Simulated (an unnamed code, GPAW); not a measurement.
# Ballistic transport through a Ga chain with two Fe atoms in line, from relaxation to T(E)

How well does a Ga chain with two Fe atoms in line conduct once its atoms have relaxed, and how much do cheaper levels lose?

Main program and level: GPAW 26.7.0 and the unnamed code; unnamed-code plane waves; relaxation of the junction with the lead ends held; PAW set soft_1, in the first sound run; inputs show where later runs differ.

## (1) The structure

The cell holds 14 atoms: 12 Ga and 2 Fe. Its edges and angles: a = 9.000 Å, b = 9.000 Å, c = 35.116 Å, α = 90.0°, β = 90.0°, γ = 90.0°. Regions: left lead, 6 atoms (6 Ga); channel, 2 atoms (2 Fe); right lead, 6 atoms (6 Ga). Vacuum lies along a and b. The structure is stacked along c, and the current runs across the ab planes.

Coordinates:

```cif
data_structure
_symmetry_space_group_name_H-M 'P 1'
_symmetry_Int_Tables_number 1
_cell_length_a 9.0000
_cell_length_b 9.0000
_cell_length_c 35.1164
_cell_angle_alpha 90.000
_cell_angle_beta 90.000
_cell_angle_gamma 90.000
_cell_volume 2844.43
loop_
_atom_site_label
_atom_site_type_symbol
_atom_site_fract_x
_atom_site_fract_y
_atom_site_fract_z
_atom_site_occupancy
Ga1 Ga 0.50000 0.50000 0.03631 1
Ga2 Ga 0.50000 0.50000 0.10892 1
Ga3 Ga 0.50000 0.50000 0.18154 1
Ga4 Ga 0.50000 0.50000 0.25415 1
Ga5 Ga 0.50232 0.49674 0.32543 1
Ga6 Ga 0.49025 0.49882 0.40045 1
Fe7 Fe 0.50011 0.50171 0.46870 1
Fe8 Fe 0.49706 0.50884 0.53143 1
Ga9 Ga 0.50125 0.50913 0.60052 1
Ga10 Ga 0.50038 0.49829 0.67352 1
Ga11 Ga 0.50000 0.50000 0.74585 1
Ga12 Ga 0.50000 0.50000 0.81846 1
Ga13 Ga 0.50000 0.50000 0.89108 1
Ga14 Ga 0.50000 0.50000 0.96369 1
```

## (2) Relaxation

Transmission follows bond lengths closely, so the atoms between the held lead ends are relaxed first, from a slightly shaken start that lets symmetry break.

The input, input.yaml:

```yaml
crystal:
  lattice:
    - [9.0, 0.0, 0.0]
    - [0.0, 9.0, 0.0]
    - [0.0, 0.0, 35.1164]
  atoms:
    - { symbol: Ga, position: [0.5, 0.5, 0.036307822] }
    - { symbol: Ga, position: [0.5, 0.5, 0.108923466] }
    - { symbol: Ga, position: [0.5, 0.5, 0.1815391099] }
    - { symbol: Ga, position: [0.5, 0.5, 0.2541547539] }
    - { symbol: Ga, position: [0.5023183992, 0.4967350861, 0.3254261624] }
    - { symbol: Ga, position: [0.4902500981, 0.4988225595, 0.4004518741] }
    - { symbol: Fe, position: [0.5001102421, 0.5017061468, 0.468695457], spin: 3.0 }
    - { symbol: Fe, position: [0.4970595138, 0.5088409557, 0.5314295529], spin: 3.0 }
    - { symbol: Ga, position: [0.5012451769, 0.5091319361, 0.6005163521] }
    - { symbol: Ga, position: [0.5003809817, 0.4982937349, 0.6735153887] }
    - { symbol: Ga, position: [0.5, 0.5, 0.7458452461] }
    - { symbol: Ga, position: [0.5, 0.5, 0.8184608901] }
    - { symbol: Ga, position: [0.5, 0.5, 0.891076534] }
    - { symbol: Ga, position: [0.5, 0.5, 0.963692178] }
magnetization:
  spin_polarized: true
kpoints:
  mp_grid: { grid: [1, 1, 2] }
hamiltonian:
  xc: pbe
  pseudopotentials: { kind: paw, paw: { folder: soft_1 } }
scf:
  occupations: { method: fermi_dirac, width: 0.1 }
relax:
  f_tol: 0.03
  max_steps: 80
  constraints: [{ sites: [0, 1, 2, 3, 10, 11, 12, 13] }]
```

Run with:

```bash
$ dft run input.yaml --threads 4 --pin off --max-ram 8192MiB --backend cpu --events-out ev --progress --plain --runs-dir out
```

Numbers of over 12 decimals in the logs are rounded to 6 here.

Log:

```text
Engine: dft, aarch64-unknown-linux-gnu
Pseudopotentials: kind: paw
Pseudopotential: Ga, paw, valence charge 13, recommended cutoff 420 eV (normal), soft_1/Ga.paw
Pseudopotential: Fe, paw, valence charge 16, recommended cutoff 420 eV (normal), soft_1/Fe.paw
Functional definition: PBE
  parameter kappa = 0.804
  parameter beta = 0.066725
  exchange = pbe_x(kappa = kappa, mu = beta*pi^2/3)
  correlation = pbe_c(beta = beta)
Crystal: 14 atoms, lattice volume = 2844.428 Å³
Basis set: ecut = 420 eV, 55617 PW (Γ), exchange–correlation on 128×128×480 points (8 copies of the dense FFT grid, shifted against one another)
Bands: 117, of which v1, the nominal top of the filled ones, is band 94 counted from 1 (93 counted from 0)
Symmetry: 1 space group operations
Space group: P1 (ITA 1), of the structure as read, at distance tolerance 1.4e-4 Å
Magnetic group: BNS 1.1 (UNI 1), of the structure as read, at distance tolerance 1.4e-4 Å
k-points: 2
Non-local potential: Ga, projectors of the file, l = 0: 2, l = 1: 2, l = 2: 3, l = 3: 1
Non-local potential: Fe, projectors of the file, l = 0: 3, l = 1: 2, l = 2: 3, l = 3: 1
PAW form: soft (Blöchl's): semilocal exchange-correlation on the pseudo side does not see the compensation charge
PAW one-centre angular grid: Ga, 590 points (default); XC on 64 Gauss nodes
PAW one-centre angular grid: Fe, 590 points (default); XC on 64 Gauss nodes
Initial density: superposition of atomic densities (neutral atoms: chi_scale 0, normalization atom)
Starting moments: Σ|m| = 6 μB on 2 of 14 sites
Initial wavefunctions: pseudopotential atomic-orbital guess
Functional: x = pbe(κ = 0.804, μ = 0.219515), c = pbe(β = 0.066725)
SCF iter   1: F=—  HF=-54333.948024 eV  |F-HF|=—  |Δ(HF+E_count)|=         —  Δρ=8.64e-3 (↑8.64e-3 ↓8.49e-3)  dr2=1.50e1  dr2_m=2.28e-1  M=5.638 μB ∫|m|=6.338 μB  β_m=0.30  ethr=3.10e-3  ⟨swp⟩=7.0  Hψ=1831  notcnv=0
Mixer restart at iter 1: flushing history
preconditioner: auto → LDOS  [metal: Δε(μ)=0.037 eV  Ē_g=12.841 eV  σ=0.100 eV  W_gap=0.09  n_scr=262 (ndim 8)  ℏωp=9.1 eV  f_vac=0.724  D(μ)=31.41/eV (n_scr^D=122)]
spin=Collinear: LDOS preconditioning applied to the charge; magnetization (m = ρ↑ − ρ↓) channel mixes plain (no charge-response kernel on spin).
SCF iter   2: F=—  HF=-54334.565639 eV  |F-HF|=—  |Δ(HF+E_count)|=   6.18e-1  Δρ=5.12e-3 (↑5.12e-3 ↓4.76e-3)  dr2=4.51e0  dr2_m=1.91e-1  M=5.793 μB ∫|m|=6.672 μB  β_m=0.51  ethr=3.10e-3  ⟨swp⟩=3.0  Hψ=715  notcnv=0
SCF iter   3: F=—  HF=-54335.526425 eV  |F-HF|=—  |Δ(HF+E_count)|=   9.61e-1  Δρ=1.75e-3 (↑1.41e-3 ↓1.75e-3)  dr2=4.78e-1  dr2_m=4.07e-2  M=5.797 μB ∫|m|=7.249 μB  β_m=0.62  ethr=2.40e-3  ⟨swp⟩=3.0  Hψ=741  notcnv=0
SCF iter   4: F=—  HF=-54335.717131 eV  |F-HF|=—  |Δ(HF+E_count)|=   1.91e-1  Δρ=1.51e-3 (↑1.11e-3 ↓1.51e-3)  dr2=2.22e-1  dr2_m=6.50e-3  M=5.590 μB ∫|m|=7.523 μB  β_m=0.56  ethr=2.54e-4  ⟨swp⟩=2.5  Hψ=841  notcnv=0
SCF iter   5: F=—  HF=-54335.707157 eV  |F-HF|=—  |Δ(HF+E_count)|=         —  Δρ=5.41e-4 (↑4.44e-4 ↓5.41e-4)  dr2=1.96e-2  dr2_m=4.03e-3  M=5.261 μB ∫|m|=7.818 μB  β_m=0.56  ethr=1.18e-4  ⟨swp⟩=2.8  Hψ=588  notcnv=0
SCF iter   6: F=—  HF=-54335.719294 eV  |F-HF|=—  |Δ(HF+E_count)|=   1.21e-2  Δρ=3.50e-4 (↑3.04e-4 ↓3.50e-4)  dr2=7.52e-3  dr2_m=2.01e-3  M=5.127 μB ∫|m|=8.064 μB  β_m=0.78  ethr=1.04e-5  ⟨swp⟩=2.0  Hψ=592  notcnv=0
SCF iter   7: F=—  HF=-54335.736267 eV  |F-HF|=—  |Δ(HF+E_count)|=   1.70e-2  Δρ=2.08e-4 (↑1.95e-4 ↓2.08e-4)  dr2=2.47e-3  dr2_m=8.86e-4  M=4.833 μB ∫|m|=8.659 μB  β_m=0.89  ethr=4.00e-6  ⟨swp⟩=2.2  Hψ=839  notcnv=0
SCF iter   8: F=—  HF=-54335.744588 eV  |F-HF|=—  |Δ(HF+E_count)|=   8.32e-3  Δρ=2.12e-4 (↑1.50e-4 ↓2.12e-4)  dr2=1.31e-3  dr2_m=6.26e-4  M=4.699 μB ∫|m|=9.129 μB  β_m=0.94  ethr=1.31e-6  ⟨swp⟩=2.5  Hψ=901  notcnv=0
SCF iter   9: F=—  HF=-54335.750300 eV  |F-HF|=—  |Δ(HF+E_count)|=   5.71e-3  Δρ=2.34e-4 (↑1.22e-4 ↓2.34e-4)  dr2=1.57e-3  dr2_m=4.78e-4  M=4.595 μB ∫|m|=9.535 μB  β_m=0.94  ethr=6.95e-7  ⟨swp⟩=2.8  Hψ=887  notcnv=0
SCF iter  10: F=—  HF=-54335.754685 eV  |F-HF|=—  |Δ(HF+E_count)|=   4.38e-3  Δρ=3.02e-4 (↑7.04e-5 ↓3.02e-4)  dr2=1.56e-3  dr2_m=6.98e-4  M=4.513 μB ∫|m|=9.890 μB  β_m=0.97  ethr=6.95e-7  ⟨swp⟩=3.0  Hψ=890  notcnv=0
SCF iter  11: F=—  HF=-54335.757514 eV  |F-HF|=—  |Δ(HF+E_count)|=   2.83e-3  Δρ=3.01e-4 (↑5.48e-5 ↓3.01e-4)  dr2=3.95e-3  dr2_m=5.46e-4  M=4.510 μB ∫|m|=9.977 μB  β_m=0.24  ethr=6.95e-7  ⟨swp⟩=2.2  Hψ=884  notcnv=0
SCF iter  12: F=—  HF=-54335.758718 eV  |F-HF|=—  |Δ(HF+E_count)|=   1.20e-3  Δρ=1.95e-4 (↑4.45e-5 ↓1.95e-4)  dr2=8.96e-4  dr2_m=3.08e-4  M=4.534 μB ∫|m|=9.962 μB  β_m=0.87  ethr=6.95e-7  ⟨swp⟩=2.2  Hψ=878  notcnv=0
SCF iter  13: F=—  HF=-54340.472349 eV  |F-HF|=—  |Δ(HF+E_count)|=         —  Δρ=3.54e-2 (↑3.54e-2 ↓3.43e-2)  dr2=2.70e-1  dr2_m=3.15e1  M=-0.470 μB ∫|m|=8.560 μB  β_m=1.00  ethr=4.77e-7  ⟨swp⟩=2.5  Hψ=887  notcnv=0
Mixer restart at iter 13: flushing history
SCF iter  14: F=—  HF=-54335.489521 eV  |F-HF|=—  |Δ(HF+E_count)|=    4.98e0  Δρ=7.75e-3 (↑5.87e-3 ↓7.75e-3)  dr2=3.29e-1  dr2_m=1.18e0  M=-1.041 μB ∫|m|=9.189 μB  β_m=0.87  ethr=2.66e-5  ⟨swp⟩=4.2  Hψ=1696  notcnv=0
SCF iter  15: F=—  HF=-54335.460156 eV  |F-HF|=—  |Δ(HF+E_count)|=   2.94e-2  Δρ=4.55e-3 (↑4.55e-3 ↓9.22e-4)  dr2=4.78e-1  dr2_m=1.73e-1  M=-1.213 μB ∫|m|=9.347 μB  β_m=0.94  ethr=2.66e-5  ⟨swp⟩=3.8  Hψ=1335  notcnv=0
SCF iter  16: F=—  HF=-54335.516725 eV  |F-HF|=—  |Δ(HF+E_count)|=   5.66e-2  Δρ=2.75e-3 (↑1.85e-3 ↓2.75e-3)  dr2=4.29e-1  dr2_m=7.90e-3  M=-1.164 μB ∫|m|=9.177 μB  β_m=0.82  ethr=2.66e-5  ⟨swp⟩=4.5  Hψ=1050  notcnv=0
SCF iter  17: F=—  HF=-54335.445067 eV  |F-HF|=—  |Δ(HF+E_count)|=   7.17e-2  Δρ=5.02e-4 (↑5.02e-4 ↓2.45e-4)  dr2=1.01e-2  dr2_m=2.70e-3  M=-1.266 μB ∫|m|=9.213 μB  β_m=0.91  ethr=2.66e-5  ⟨swp⟩=3.0  Hψ=1052  notcnv=0
SCF iter  18: F=—  HF=-54335.449619 eV  |F-HF|=—  |Δ(HF+E_count)|=         —  Δρ=2.36e-4 (↑2.36e-4 ↓2.20e-4)  dr2=3.78e-3  dr2_m=8.32e-4  M=-1.307 μB ∫|m|=9.128 μB  ethr=5.37e-6  ⟨swp⟩=2.0  Hψ=889  notcnv=0
Mixer restart at iter 18: flushing history
SCF iter  19: F=—  HF=-54335.759707 eV  |F-HF|=—  |Δ(HF+E_count)|=         —  Δρ=1.64e-4 (↑6.02e-5 ↓1.64e-4)  dr2=1.09e-3  dr2_m=1.54e-4  M=4.494 μB ∫|m|=10.161 μB  β_m=0.91  ethr=4.77e-7  ⟨swp⟩=6.8  Hψ=887  notcnv=0
SCF iter  20: F=—  HF=-54335.760099 eV  |F-HF|=—  |Δ(HF+E_count)|=   3.92e-4  Δρ=1.21e-4 (↑8.93e-5 ↓1.21e-4)  dr2=8.27e-4  dr2_m=4.11e-5  M=4.513 μB ∫|m|=10.143 μB  β_m=0.75  ethr=4.77e-7  ⟨swp⟩=2.2  Hψ=955  notcnv=0
[...]
SCF iter   2: F=—  HF=-54335.920194 eV  |F-HF|=—  |Δ(HF+E_count)|=   4.37e-3  Δρ=2.48e-4 (↑1.19e-4 ↓2.48e-4)  dr2=1.82e-3  dr2_m=6.36e-4  M=5.269 μB ∫|m|=9.428 μB  β_m=0.52  ethr=6.04e-6  ⟨swp⟩=2.0  Hψ=949  notcnv=0
SCF iter   3: F=—  HF=-54335.921248 eV  |F-HF|=—  |Δ(HF+E_count)|=   1.05e-3  Δρ=1.36e-4 (↑7.16e-5 ↓1.36e-4)  dr2=3.57e-4  dr2_m=2.12e-4  M=5.275 μB ∫|m|=9.421 μB  β_m=0.75  ethr=9.70e-7  ⟨swp⟩=2.0  Hψ=687  notcnv=0
SCF iter   4: F=—  HF=-54335.921861 eV  |F-HF|=—  |Δ(HF+E_count)|=   6.13e-4  Δρ=3.43e-5 (↑2.42e-5 ↓3.43e-5)  dr2=5.50e-5  dr2_m=1.43e-5  M=5.283 μB ∫|m|=9.409 μB  β_m=0.88  ethr=1.90e-7  ⟨swp⟩=2.8  Hψ=885  notcnv=0
SCF iter   5: F=—  HF=-54335.921900 eV  |F-HF|=—  |Δ(HF+E_count)|=   3.97e-5  Δρ=2.37e-5 (↑1.70e-5 ↓2.37e-5)  dr2=3.10e-5  dr2_m=4.78e-6  M=5.285 μB ∫|m|=9.404 μB  β_m=0.94  ethr=2.92e-8  ⟨swp⟩=2.5  Hψ=888  notcnv=0
SCF iter   6: F=—  HF=-54335.921917 eV  |F-HF|=—  |Δ(HF+E_count)|=   1.63e-5  Δρ=1.86e-5 (↑1.86e-5 ↓1.59e-5)  dr2=1.73e-5  dr2_m=2.53e-6  M=5.285 μB ∫|m|=9.399 μB  β_m=0.79  ethr=1.65e-8  ⟨swp⟩=2.0  Hψ=871  notcnv=0
SCF iter   7: F=—  HF=-54335.921919 eV  |F-HF|=—  |Δ(HF+E_count)|=   2.05e-6  Δρ=1.03e-5 (↑5.43e-6 ↓1.03e-5)  dr2=1.72e-6  dr2_m=9.83e-7  M=5.286 μB ∫|m|=9.395 μB  β_m=0.90  ethr=9.23e-9  ⟨swp⟩=2.0  Hψ=875  notcnv=0
SCF iter   8: F=—  HF=-54335.921925 eV  |F-HF|=—  |Δ(HF+E_count)|=   5.87e-6  Δρ=8.90e-6 (↑5.70e-6 ↓8.90e-6)  dr2=1.83e-6  dr2_m=6.45e-7  M=5.286 μB ∫|m|=9.392 μB  β_m=0.95  ethr=9.14e-10  ⟨swp⟩=2.5  Hψ=892  notcnv=0
SCF iter   9: F=—  HF=-54335.921930 eV  |F-HF|=—  |Δ(HF+E_count)|=   5.11e-6  Δρ=8.09e-6 (↑2.40e-6 ↓8.09e-6)  dr2=8.48e-7  dr2_m=4.61e-7  M=5.286 μB ∫|m|=9.387 μB  β_m=0.97  ethr=9.14e-10  ⟨swp⟩=2.5  Hψ=888  notcnv=0
SCF iter  10: F=—  HF=-54335.921932 eV  |F-HF|=—  |Δ(HF+E_count)|=   2.16e-6  Δρ=7.33e-6 (↑2.39e-6 ↓7.33e-6)  dr2=5.78e-7  dr2_m=4.04e-7  M=5.285 μB ∫|m|=9.385 μB  β_m=0.99  ethr=4.51e-10  ⟨swp⟩=2.5  Hψ=888  notcnv=0
SCF iter  11: F=—  HF=-54335.921936 eV  |F-HF|=—  |Δ(HF+E_count)|=   3.73e-6  Δρ=6.64e-6 (↑1.72e-6 ↓6.64e-6)  dr2=3.63e-7  dr2_m=3.33e-7  M=5.285 μB ∫|m|=9.382 μB  β_m=0.99  ethr=3.07e-10  ⟨swp⟩=2.5  Hψ=903  notcnv=0
SCF iter  12: F=—  HF=-54335.921940 eV  |F-HF|=—  |Δ(HF+E_count)|=   4.37e-6  Δρ=5.79e-6 (↑1.17e-6 ↓5.79e-6)  dr2=2.57e-7  dr2_m=2.43e-7  M=5.283 μB ∫|m|=9.379 μB  β_m=0.80  ethr=1.93e-10  ⟨swp⟩=3.0  Hψ=1090  notcnv=0
SCF iter  13: F=—  HF=-54335.921944 eV  |F-HF|=—  |Δ(HF+E_count)|=   3.70e-6  Δρ=4.96e-6 (↑8.53e-7 ↓4.96e-6)  dr2=1.87e-7  dr2_m=1.72e-7  M=5.282 μB ∫|m|=9.376 μB  β_m=0.57  ethr=1.37e-10  ⟨swp⟩=3.0  Hψ=1262  notcnv=0
SCF iter  14: F=—  HF=-54335.921947 eV  |F-HF|=—  |Δ(HF+E_count)|=   3.28e-6  Δρ=4.04e-6 (↑8.44e-7 ↓4.04e-6)  dr2=1.53e-7  dr2_m=1.22e-7  M=5.280 μB ∫|m|=9.373 μB  β_m=1.00  ethr=9.93e-11  ⟨swp⟩=3.0  Hψ=1276  notcnv=0
SCF iter  15: F=—  HF=-54335.921950 eV  |F-HF|=—  |Δ(HF+E_count)|=   2.59e-6  Δρ=3.06e-6 (↑1.22e-6 ↓3.06e-6)  dr2=1.54e-7  dr2_m=8.29e-8  M=5.277 μB ∫|m|=9.369 μB  β_m=1.00  ethr=8.12e-11  ⟨swp⟩=3.0  Hψ=1279  notcnv=0
SCF iter  16: F=—  HF=-54335.921951 eV  |F-HF|=—  |Δ(HF+E_count)|=   1.59e-6  Δρ=1.84e-6 (↑1.23e-6 ↓1.84e-6)  dr2=1.72e-7  dr2_m=3.99e-8  M=5.275 μB ∫|m|=9.369 μB  β_m=1.00  ethr=8.12e-11  ⟨swp⟩=3.0  Hψ=1272  notcnv=0
SCF iter  17: F=—  HF=-54335.921952 eV  |F-HF|=—  |Δ(HF+E_count)|=   3.75e-7  Δρ=1.35e-6 (↑1.35e-6 ↓1.33e-6)  dr2=1.24e-7  dr2_m=2.69e-8  M=5.274 μB ∫|m|=9.370 μB  β_m=1.00  ethr=8.12e-11  ⟨swp⟩=2.5  Hψ=904  notcnv=0
SCF iter  18: F=—  HF=-54335.921952 eV  |F-HF|=—  |Δ(HF+E_count)|=   3.02e-7  Δρ=1.06e-6 (↑1.06e-6 ↓9.58e-7)  dr2=4.60e-8  dr2_m=1.81e-8  M=5.275 μB ∫|m|=9.372 μB  β_m=1.00  ethr=6.62e-11  ⟨swp⟩=3.0  Hψ=923  notcnv=0
SCF iter  19: F=—  HF=-54335.921952 eV  |F-HF|=—  |Δ(HF+E_count)|=   1.53e-7  Δρ=1.91e-6 (↑9.29e-7 ↓1.91e-6)  dr2=2.02e-7  dr2_m=1.92e-8  M=5.275 μB ∫|m|=9.373 μB  β_m=0.98  ethr=2.45e-11  ⟨swp⟩=2.8  Hψ=889  notcnv=0
SCF iter  20: F=—  HF=-54335.921952 eV  |F-HF|=—  |Δ(HF+E_count)|=   1.38e-7  Δρ=5.81e-7 (↑5.80e-7 ↓5.81e-7)  dr2=1.67e-8  dr2_m=5.49e-9  M=5.276 μB ∫|m|=9.375 μB  β_m=0.99  ethr=2.45e-11  ⟨swp⟩=2.8  Hψ=907  notcnv=0
SCF iter  21: F=-54335.921952 eV  HF=-54335.921952 eV  |F-HF|=7.20e-8  |Δ(HF+E_count)|=   9.45e-8  Δρ=1.21e-6 (↑4.17e-7 ↓1.21e-6)  dr2=8.21e-8  dr2_m=1.07e-8  M=5.277 μB ∫|m|=9.376 μB  ethr=8.89e-12  ⟨swp⟩=2.0  Hψ=1471  notcnv=0
SCF 10 converged in 21 iterations: F = -54335.921952 eV  dr2 = 8.21e-8
relax step  10: F+E_penalty+E_count = -54335.92195224 eV  Δ(F+E_penalty+E_count) = -2.154e-3 eV  max|allowed force component| = 2.142e-2 eV/Å  Δτ_max = 0.0721 Å  (21 SCF iters, accepted)
SCF converged after 21 iterations
Magnetization: 5.2770 μB (96.6385 up, 91.3615 down)
Absolute magnetization: 9.4067 μB (∫|ρ↑−ρ↓|, with the PAW one-centre terms)
Spin contamination: 2.0857 ħ² per cell (⟨S²⟩ above its minimum at these occupations)
Per-site moments (μB) at R_I (Å): [(-0.062842, 1.051875), (0.025894, 1.051875), (0.071900, 1.051875), (0.0089972, 1.051875), (-0.080405, 1.094775), (-0.081835, 1.057977), (2.742732, 0.886455), (2.745212, 0.886455), (-0.081053, 1.058977), (-0.079689, 1.088968), (0.0067661, 1.051875), (0.070366, 1.051875), (0.026053, 1.051875), (-0.062434, 1.051875)]
Free energy (F): -54335.921952 eV
Harris-Foulkes:  -54335.921952 eV  (|F-HF|=7.20e-8)
Internal energy: -54335.144749 eV  (E = F + TS)
E sigma→0 (E₀):  -54335.533351 eV
Entropy (-TS):   -0.777203 eV (-55.515 meV/atom)
Fermi energy:    -2.477967 eV
--- Per-component energies (eV) ---
  E_band       = -3427.593808
  E_kinetic    = 1963.346385
  E_local      = -53504.621764  (includes V_loc(G=0)·N_el)
  E_nonlocal   = -595.961153
  E_hartree    = 27488.204842
  E_xc         = -959.201940
  E_vxc        = -919.793082  (∫ρ·V_xc dr)
  E_paw        = -26558.993371  (= ΣΔE_a)
  E_vpaw       = -5346.941087  (= ΣTr[D̂ρ^β])
  E_aug_tail   = -0.004414  (compensation charges beyond the density's cutoff)
  E_ewald      = -2167.913334
  E_smearing   = -0.777203  (= −TS)
  E_closure    = -0.000000  (closes the sum)
  Σ components = -54335.921952   (vs F -54335.921952, Δ=0.00e0)
--- Forces (eV/Å), atoms counted from 1 ---
  atom   1  Ga     0.00603987    -0.06622533    -0.03066753
  atom   2  Ga    -0.00207404     0.01402054     0.09469924
  atom   3  Ga     0.00153785     0.10733395    -0.07276049
  atom   4  Ga     0.00356780    -0.10969894     0.29491809
  atom   5  Ga    -0.00127083    -0.00662372    -0.00733501
  atom   6  Ga    -0.00193697     0.00176704     0.00411597
  atom   7  Fe     0.00339568    -0.00380709    -0.02141638
  atom   8  Fe    -0.00339583     0.00831815     0.02061528
  atom   9  Ga     0.00246108    -0.00342499    -0.00999115
  atom  10  Ga    -0.00039851     0.00229856     0.00065084
  atom  11  Ga    -0.03060334     0.10993285    -0.27256863
  atom  12  Ga     0.03195903    -0.10808108     0.06732874
  atom  13  Ga     0.00022085    -0.01032718    -0.09392490
  atom  14  Ga    -0.00950135     0.06446860     0.02629703
  max |Σ_I F_I| component: 4.86e-5 eV/Å
--- Relaxed structure (10 steps of the walk, 10 accepted, 0 SCFs on fresh bases) ---
  F+E_penalty+E_count = -54335.92195224 eV   max|allowed force component| = 2.142e-2 eV/Å
  atoms:
    - { symbol: Ga, position: [0.5, 0.5, 0.036307822] }
    - { symbol: Ga, position: [0.5, 0.5, 0.108923466] }
    - { symbol: Ga, position: [0.5, 0.5, 0.1815391099] }
    - { symbol: Ga, position: [0.5, 0.5, 0.2541547539] }
    - { symbol: Ga, position: [0.501900, 0.589138, 0.326195] }
    - { symbol: Ga, position: [0.508509, 0.490890, 0.398953] }
    - { symbol: Fe, position: [0.521226, 0.460991, 0.471514] }
    - { symbol: Fe, position: [0.490941, 0.533487, 0.529302] }
    - { symbol: Ga, position: [0.499938, 0.506804, 0.602051] }
    - { symbol: Ga, position: [0.528222, 0.412126, 0.674487] }
    - { symbol: Ga, position: [0.5, 0.5, 0.7458452461] }
    - { symbol: Ga, position: [0.5, 0.5, 0.8184608901] }
    - { symbol: Ga, position: [0.5, 0.5, 0.891076534] }
    - { symbol: Ga, position: [0.5, 0.5, 0.963692178] }
```

Elapsed: 8.2 min, on 4 threads of Arm Neoverse V1, shared host; peak memory 5.9 GiB; 31 min of CPU time.

Relaxation path:

```csv
step,energy less that of the first step (eV),largest force component (eV/Å)
1,0.0000,0.7261
2,-0.0406,0.5436
3,-0.0800,0.0656
4,-0.0972,0.1460
5,-0.1165,0.1455
6,-0.1436,0.0639
7,-0.1566,0.0471
8,-0.1596,0.0362
9,-0.1597,0.0355
10,-0.1619,0.0214
```

The atoms that moved most (Å):

```csv
atom,dx,dy,dz,length
Ga5,-0.004,0.832,0.027,0.832
Ga10,0.251,-0.776,0.034,0.816
Fe7,0.190,-0.366,0.099,0.424
Fe8,-0.055,0.222,-0.075,0.240
Ga6,0.164,-0.071,-0.053,0.187
Ga9,-0.012,-0.021,0.054,0.059
```

Final coordinates:

```cif
data_structure
_symmetry_space_group_name_H-M 'P 1'
_symmetry_Int_Tables_number 1
_cell_length_a 9.0000
_cell_length_b 9.0000
_cell_length_c 35.1164
_cell_angle_alpha 90.000
_cell_angle_beta 90.000
_cell_angle_gamma 90.000
_cell_volume 2844.43
loop_
_atom_site_label
_atom_site_type_symbol
_atom_site_fract_x
_atom_site_fract_y
_atom_site_fract_z
_atom_site_occupancy
Ga1 Ga 0.50000 0.50000 0.03631 1
Ga2 Ga 0.50000 0.50000 0.10892 1
Ga3 Ga 0.50000 0.50000 0.18154 1
Ga4 Ga 0.50000 0.50000 0.25415 1
Ga5 Ga 0.50190 0.58914 0.32619 1
Ga6 Ga 0.50851 0.49089 0.39895 1
Fe7 Fe 0.52123 0.46099 0.47151 1
Fe8 Fe 0.49094 0.53349 0.52930 1
Ga9 Ga 0.49994 0.50680 0.60205 1
Ga10 Ga 0.52822 0.41213 0.67449 1
Ga11 Ga 0.50000 0.50000 0.74585 1
Ga12 Ga 0.50000 0.50000 0.81846 1
Ga13 Ga 0.50000 0.50000 0.89108 1
Ga14 Ga 0.50000 0.50000 0.96369 1
```

This step gave:

| Item | Value |
| --- | --- |
| free energy | -54335.9220 eV |
| smearing term TS | 0.7772 eV |
| magnetization | 5.277 μB |
| absolute magnetization | 9.407 μB |
| symmetry operations | 1 |

Site moment by atom:

```csv
atom,site moment (μB)
Ga1,-0.06
Ga2,0.03
Ga3,0.07
Ga4,0.01
Ga5,-0.08
Ga6,-0.08
Fe7,2.74
Fe8,2.75
Ga9,-0.08
Ga10,-0.08
Ga11,0.01
Ga12,0.07
Ga13,0.03
Ga14,-0.06
```

The relaxation lowered the energy of the cell by 0.162 eV.

(Part 1 of 4 ends here.)

[Logs are printed without paths, hosts, clocks, repeated set-up lines and the standing remarks that a program may print on its own settings, such as how far it seeks lower states.]

[Hosts, paths, dates, database ids (printed as entryN), source tags and the programs' standing remarks are cut or masked in the printed files.]
